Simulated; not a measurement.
Relaxing cobalt (bcc)

Method: DFT, PBE, plane waves (420 eV) with PAW, scalar-relativistic.

k-point mesh 16×16×16, Fermi-Dirac smearing 0.1 eV, no spin polarisation. Cell and atoms relax.

Starting structure:

```
Co
1.0
    -1.40414    1.40414    1.40414
     1.40414   -1.40414    1.40414
     1.40414    1.40414   -1.40414
Co
1
Direct
  0.00000 0.00000 0.00000
```

Problem. The pressure at the start is -9.7 GPa. By how much does the volume change?

Solution. From 11.07 to 10.58 Å³ per atom, -4.5 %. The final cell has a = 2.766 Å.

Problem. How much energy does the relaxation gain?

Solution. 15.6 meV per atom.

Path of the relaxation (the plane waves are chosen anew near the end, which can shift the energy a little):

```tsv
step	E − E(final) (meV/atom)	V (Å³/atom)	P (GPa)	max force (eV/Å)
0	15.61	11.074	-9.67	0.000
1	2.73	10.789	-4.41	0.000
2	-0.39	10.561	0.41	0.000
3	-0.40	10.580	-0.01	0.000
4	0.00	10.580	-0.02	0.000
```

Spin polarisation is off here; a magnetic state may lie lower.

Run time: the PBE relaxation behind this took 18 s of wall time on one thread (processor not recorded). The program was a development build.
